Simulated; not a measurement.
# VN: gaps at several levels of theory, part 2 of 2

The task, for VN: read the levels at named points of the zone under several functionals.

DFT PBE, scalar-relativistic, plane waves, PAW. The steps go on from the part before. Steps at another level of theory say so in their titles or inputs.

### Step 4. The run at PBE

input.yaml reads:

```yaml
crystal:
  lattice:
    - [0.0, 2.0582923276, 2.0582923276]
    - [2.0582923276, 0.0, 2.0582923276]
    - [2.0582923276, 2.0582923276, 0.0]
  atoms:
    - { symbol: V, position: [0.5, 0.5, 0.5] }
    - { symbol: "N", position: [0.0, 0.0, 0.0] }
basis:
  ecutwfc: 420
kpoints:
  mp_grid: { grid: [18, 18, 18] }
  band_path:
    path:
      - [0.0, 0.0, 0.0]
      - [0.5, 0.0, 0.5]
      - [0.625, 0.25, 0.625]
      - [0.375, 0.375, 0.75]
      - [0.5, 0.5, 0.5]
      - [0.5, 0.25, 0.75]
    npoints: 1
hamiltonian:
  xc: pbe
scf:
  occupations: { method: gaussian, width: 0.1 }
  n_extra_bands: 4
output:
  forces: true
  stress: true
  eigenvalues: true
```

Launch:

```sh
$ dft run input.yaml --threads 1 --pin off --max-ram 2560MiB --backend cpu --events-out ev --progress --plain --runs-dir out
```

The log of the run:

```text
Warning: RAYON_NUM_THREADS=1 ignored (pool sized by the plan → 1); use --threads N
scf.n_extra_bands = 4 over 9 filled bands (N_el = 18.0): the run solves 13 bands
Engine: dft, aarch64-unknown-linux-gnu
Pseudopotentials: kind: paw
Pseudopotential: V, paw, valence charge 13, recommended cutoff 420 eV (normal), V.paw
Pseudopotential: N, paw, valence charge 5, recommended cutoff 420 eV (normal), N.paw
Functional definition: PBE
  parameter kappa = 0.804
  parameter beta = 0.06672455060314922
  exchange = pbe_x(kappa = kappa, mu = beta*pi^2/3)
  correlation = pbe_c(beta = beta)
Crystal: 2 atoms, lattice volume = 17.440 Å³
Basis set: ecut = 420 eV, 331 PW (Γ), exchange–correlation on 40×40×40 points (8 copies of the dense FFT grid, shifted against one another)
Bands: 13, of which v1, the nominal top of the filled ones, is band 9 counted from 1 (8 counted from 0)
Symmetry: 48 space group operations
Space group: Fm-3m (ITA 225), of the structure as read, at distance tolerance 2.6e-5 Å
k-points: 195 of 5832
Non-local potential: V, projectors of the file, l = 0: 3, l = 1: 2, l = 2: 3, l = 3: 1
Non-local potential: N, projectors of the file, l = 0: 2, l = 1: 2, l = 2: 1
PAW form: soft (Blöchl's): semilocal exchange-correlation on the pseudo side does not see the compensation charge
PAW one-centre angular grid: V, 590 points (default); XC on 64 Gauss nodes
PAW one-centre angular grid: N, 110 points (default); XC on 64 Gauss nodes
Initial density: superposition of atomic densities (neutral atoms: chi_scale 0, normalization atom), corrected by the library's trained network
Initial wavefunctions: pseudopotential atomic-orbital guess
Functional: x = pbe(κ = 0.804, μ = 0.2195149727645171), c = pbe(β = 0.06672455060314922)
SCF iter   1: F=—  HF=-3298.357741 eV  |F-HF|=—  |Δ(HF+E_count)|=         —  Δρ=3.29e-3  dr2=3.41e-4  ethr=1.77e-3  ⟨swp⟩=4.2  Hψ=11771  notcnv=0
preconditioner: auto → none  [metal: Δε(μ)=0.004 eV  Ē_g=8.895 eV  σ=0.100 eV  W_gap=0.02  n_scr=8 (ndim 8)  ℏωp=28.1 eV  f_vac=0.000  D(μ)=1.44/eV (n_scr^D=14)  sad-step TF]
SCF iter   2: F=—  HF=-3298.358017 eV  |F-HF|=—  |Δ(HF+E_count)|=   2.77e-4  Δρ=1.86e-3  dr2=1.18e-4  ethr=1.90e-6  ⟨swp⟩=1.7  Hψ=4521  notcnv=0
SCF iter   3: F=—  HF=-3298.358186 eV  |F-HF|=—  |Δ(HF+E_count)|=   1.69e-4  Δρ=9.42e-5  dr2=5.18e-7  ethr=6.57e-7  ⟨swp⟩=2.3  Hψ=3233  notcnv=0
SCF iter   4: F=—  HF=-3298.358197 eV  |F-HF|=—  |Δ(HF+E_count)|=   1.06e-5  Δρ=1.95e-5  dr2=4.22e-8  ethr=2.88e-9  ⟨swp⟩=2.5  Hψ=3964  notcnv=0
iter 5 did not close the SCF: its close was put off for the readings that it lacked (scf_convergence_deferred on its scf_iter line)
SCF iter   5: F=-3298.358197 eV  HF=-3298.358197 eV  |F-HF|=2.37e-9  |Δ(HF+E_count)|=   1.31e-8  Δρ=5.54e-6  dr2=3.33e-9  ethr=2.34e-10  ⟨swp⟩=2.5  Hψ=4214  notcnv=0
SCF iter   6: F=-3298.358197 eV  HF=-3298.358197 eV  |F-HF|=3.96e-11  |Δ(HF+E_count)|=  9.75e-10  Δρ=1.27e-6  dr2=1.24e-10  ethr=1.85e-11  ⟨swp⟩=1.1  Hψ=7798  notcnv=0
SCF 1 converged in 6 iterations: F = -3298.358197 eV  dr2 = 1.24e-10
NSCF: frozen V_eff on 6 k-points
SCF converged after 6 iterations
Free energy (F): -3298.358197 eV
Harris-Foulkes:  -3298.358197 eV  (|F-HF|=3.96e-11)
Internal energy: -3298.351013 eV  (E = F + TS)
E sigma→0 (E₀):  -3298.354605 eV
Entropy (-TS):   -0.007184 eV (-3.592 meV/atom)
Fermi energy:    18.543319 eV
--- Per-component energies (eV) ---
  E_band       = -102.003113
  E_kinetic    = 469.753858
  E_local      = -953.096941  (includes V_loc(G=0)·N_el)
  E_nonlocal   = -1.529223
  E_hartree    = 421.099013
  E_xc         = -191.767159
  E_vxc        = -243.532190  (∫ρ·V_xc dr)
  E_paw        = -1239.388123  (= ΣΔE_a)
  E_vpaw       = -215.796668  (= ΣTr[D̂ρ^β])
  E_aug_tail   = 0.000343  (compensation charges beyond the density's cutoff)
  E_ewald      = -1803.422781
  E_smearing   = -0.007184  (= −TS)
  E_closure    = 0.000000  (closes the sum)
  Σ components = -3298.358197   (vs F -3298.358197, Δ=0.00e0)
--- Forces (eV/Å), atoms counted from 1 ---
  atom   1  V      0.00000000     0.00000000     0.00000000
  atom   2  N     -0.00000000     0.00000000    -0.00000000
  max |Σ_I F_I| component: 5.69e-29 eV/Å
--- Stress (GPa, compression-positive) ---
       -0.032500      -0.000000       0.000000
        0.000000      -0.032500       0.000000
        0.000000       0.000000      -0.032500
  P = ⅓ Tr σ = -0.0325 GPa (-0.325 kbar)
--- Band table (eV; the first three rows and the last of 195) ---
  k-point 0: bands = ["-46.8644", "-20.4954", "-20.4954", "-20.4954", "0.5402", "16.3057", "16.3057", "16.3057", "17.0035", "17.0035", "17.0035", "18.0786", "18.0786"]
  k-point 1: bands = ["-46.8622", "-20.5111", "-20.4969", "-20.4969", "0.6037", "15.8055", "15.9095", "15.9095", "17.1188", "17.1188", "17.3244", "18.4553", "18.4553"]
  k-point 2: bands = ["-46.8558", "-20.5560", "-20.5009", "-20.5009", "0.7903", "14.9302", "15.2247", "15.2247", "17.3053", "17.3053", "17.7183", "19.2336", "19.2336"]
  k-point 194: bands = ["-46.7651", "-20.8149", "-20.7695", "-20.6720", "2.7741", "12.1729", "12.4434", "12.6056", "18.3272", "18.9761", "19.7706", "20.6893", "21.4263"]
```

Run time: 2.5 s. Hardware: 1 thread of Arm Neoverse V2, shared host; peak memory 0.31 GiB.

Levels at named points, in eV from the top of the last band filled by count:

| point | band 7 | band 8 | band 9 | band 10 | band 11 | band 12 |
| --- | --- | --- | --- | --- | --- | --- |
| Γ | -2.84 | -2.84 | -2.14 | -2.14 | -2.14 | -1.06 |
| X | -4.44 | -4.27 | -4.27 | -0.08 | 0.63 | 0.63 |
| U | -7.13 | -5.66 | -1.78 | 0.26 | 0.71 | 2.07 |
| K | -7.13 | -5.66 | -1.78 | 0.26 | 0.71 | 2.07 |
| L | -6.72 | -6.72 | 0.00 | 0.00 | 0.87 | 4.42 |
| W | -6.85 | -6.59 | -0.46 | -0.46 | 0.63 | 1.58 |

### Step 5. The run at r2SCAN

Edit input.yaml of step 4 so:

```diff
@@ -9,3 +9,3 @@
 basis:
-  ecutwfc: 420
+  ecutwfc: 500
 kpoints:
@@ -22,3 +22,3 @@
 hamiltonian:
-  xc: pbe
+  xc: r2scan
 scf:
```

Launch:

```sh
$ dft run input.yaml --threads 1 --pin off --max-ram 2560MiB --backend cpu --events-out ev --progress --plain --runs-dir out
```

The log of the run, shortened:

```text
Warning: RAYON_NUM_THREADS=1 ignored (pool sized by the plan → 1); use --threads N
scf.n_extra_bands = 4 over 9 filled bands (N_el = 18.0): the run solves 13 bands
[...]
[... 1 set-up line as earlier in the session ...]
Pseudopotential: V, paw, valence charge 13, recommended cutoff 500 eV (meta_gga), V.paw
Pseudopotential: N, paw, valence charge 5, recommended cutoff 500 eV (meta_gga), N.paw
Functional definition: r2SCAN
[...]
Crystal: 2 atoms, lattice volume = 17.440 Å³
Basis set: ecut = 500 eV, 459 PW (Γ), exchange–correlation on 96×96×96 points (64 copies of the dense FFT grid, shifted against one another)
Bands: 13, of which v1, the nominal top of the filled ones, is band 9 counted from 1 (8 counted from 0)
[... 2 set-up lines as earlier in the session ...]
k-points: 195 of 5832
[...]
SCF iter   1: F=—  HF=-3304.084841 eV  |F-HF|=—  |Δ(HF+E_count)|=         —  Δρ=2.25e-2  dr2=8.29e-2  dr2_τ=1.51e-1  ethr=1.77e-3  ⟨swp⟩=4.6  Hψ=11685  notcnv=0
[...]
SCF iter   6: F=-3304.183116 eV  HF=-3304.183116 eV  |F-HF|=1.41e-8  |Δ(HF+E_count)|=   8.26e-7  Δρ=2.51e-5  dr2=5.53e-8  dr2_τ=3.50e-9  ethr=5.56e-10  ⟨swp⟩=3.6  Hψ=9947  notcnv=0
[...]
NSCF: frozen V_eff on 6 k-points
SCF converged after 6 iterations
Free energy (F): -3304.183116 eV
[...]
E sigma→0 (E₀):  -3304.179601 eV
Entropy (-TS):   -0.007031 eV (-3.516 meV/atom)
Fermi energy:    18.612907 eV
[...]
--- Forces (eV/Å), atoms counted from 1 ---
  atom   1  V      0.00000000     0.00000000    -0.00000000
  atom   2  N     -0.00000000     0.00000000     0.00000000
[...]
--- Stress (GPa, compression-positive) ---
       -4.048676       0.000000       0.000000
        0.000000      -4.048676      -0.000000
       -0.000000       0.000000      -4.048676
  P = ⅓ Tr σ = -4.0487 GPa (-40.487 kbar)
--- Band table (eV; the first three rows and the last of 195) ---
  k-point 0: bands = ["-49.5237", "-22.0119", "-22.0119", "-22.0119", "-0.4952", "16.1398", "16.1398", "16.1398", "17.0225", "17.0225", "17.0225", "18.2366", "18.2366"]
[...]
```

Run time: 6.4 s. Hardware: 1 thread of Arm Neoverse V2, shared host; peak memory 0.38 GiB.

Levels at named points, in eV from the top of the last band filled by count:

| point | band 7 | band 8 | band 9 | band 10 | band 11 | band 12 |
| --- | --- | --- | --- | --- | --- | --- |
| Γ | -3.06 | -3.06 | -2.18 | -2.18 | -2.18 | -0.96 |
| X | -4.55 | -4.55 | -4.45 | 0.04 | 0.61 | 0.61 |
| U | -7.44 | -5.95 | -1.79 | 0.25 | 0.71 | 2.24 |
| K | -7.44 | -5.95 | -1.79 | 0.25 | 0.71 | 2.24 |
| L | -7.03 | -7.03 | 0.00 | 0.00 | 0.91 | 4.69 |
| W | -7.14 | -6.91 | -0.47 | -0.47 | 0.62 | 1.72 |

### Step 6. All levels side by side

| level | k mesh | gap (eV) | least direct gap (eV) | top at | bottom at | CPU time (s) |
| --- | --- | --- | --- | --- | --- | --- |
| PBE | 18×18×18 | 0.00 | 0.00 | L | Γ | 2.5 |
| r2SCAN | 18×18×18 | 0.00 | 0.00 | L | Γ | 6.4 |

Gaps are by band count over the mesh and the named points; a gap of 0 means that the bands overlap or touch.

### Step 7. Summary of results

The summary covers parts 1 to 2. Changes of volume or cell count from the first structure of part 1.

| quantity | value |
| --- | --- |
| relaxed cell (conventional) | a = 4.117 Å, b = 4.117 Å, c = 4.117 Å, α = 90.00°, β = 90.00°, γ = 90.00° |
| space group (0.01 Å) | Fm-3m (No. 225) |
| volume | 8.72 Å³/atom |
| formation energy (elements from runs with the same settings, not shown) | -0.96 eV/atom |
| gap, PBE | 0.00 eV |
| gap, r2SCAN | 0.00 eV |

What this shows: The relaxed volume is 0.8 % smaller than at the start. No level opens a gap.
